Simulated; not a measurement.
## Structure search: one Al₄GaRu₂ candidate

These are results of DFT PBE, scalar-relativistic, plane waves, PAW, not measurements. Cutoff 420 eV, Gaussian smearing, Γ-centred meshes. Cell and atoms relax first on a coarse mesh, the cell is then made exact in the group found at 0.06 to 0.08 Å, and last on a converged mesh; the steps can't lower the symmetry of their start. No spin polarisation.

The guess for Al₄GaRu₂ was made by a generator: random cell by space group and Wyckoff sites (P4mm, No. 99). Its size is a rough estimate.

```xyz
7
Lattice="4.9359 0.0000 0.0000 0.0000 4.9359 0.0000 0.0000 0.0000 5.0729" Properties=species:S:1:pos:R:3 pbc="T T T"
Al    3.8334    3.8334    0.1531
Al    1.1025    1.1025    0.1531
Al    1.1025    3.8334    0.1531
Al    3.8334    1.1025    0.1531
Ga    0.0000    0.0000    1.7865
Ru    2.4680    0.0000    2.5684
Ru    0.0000    2.4680    2.5684
```

Energies over the elements count from the elements' standard structures at the same level, with no fitted energy shifts.

Task: Where does the relaxation end?

Result: The symmetry goes from P4mm (No. 99) to P4/mmm (No. 123). The volume per atom shrinks by 12.8 %, from 17.7 to 15.4 Å³. The shortest distance goes from 2.21 Å (Al–Al) to 2.60 Å (Al–Ru). The end is written in a standard setting, so origin, axes and order of atoms can differ from the start's. Conventional cell: a = 6.049 Å, c = 2.945 Å. Al is surrounded by 4 Ru at 2.60 Å, 2 Ga at 2.71 Å, 4 Al at 2.83–2.94 Å and 2 Al at 3.22 Å; Ga has 8 Al at 2.71 Å, 2 Ga at 2.94 Å and 4 Ru at 3.02 Å; Ru has 8 Al at 2.60 Å, 2 Ru at 2.94 Å and 2 Ga at 3.02 Å.

Space group P4/mmm (No. 123). a = 6.049 Å, b = 6.049 Å, c = 2.945 Å, α = 90.00°, β = 90.00°, γ = 90.00°
```
atom  site  symmetry       x       y       z
  Al    4j      m.2m  0.7337  0.7337  0.0000
  Ga    1b     4/mmm  0.0000  0.0000  0.5000
  Ru    2e      mmm. 0.5000  0.0000  0.5000
```

Task: Give its energy and gap.

Result: The formation energy is −0.38 eV/atom and the gap on the 6×6×10 mesh of the 7-atom cell is 0 eV (a metal).

The last run used Gaussian smearing of 0.10 eV. A structure relaxed within its symmetry needn't be a true minimum. Another cell of the same search, in C2/m, lies 152 meV/atom lower, so this cell isn't the stable form at this level.

Wall time of the runs with 7 atoms in the input, where recorded: PBE single point, 24 s; PBE cell relaxation (3 runs), 71 s to 1.7 min each. They ran on one thread of Arm Neoverse V1. Launch command: `dft run input.yaml --threads 1 --pin off --max-ram 2560MiB --backend cpu --events-out ev --progress --plain --runs-dir out`. The times give a sense of scale, and aren't a controlled comparison. The hosts were shared with other jobs. The program was a development build.
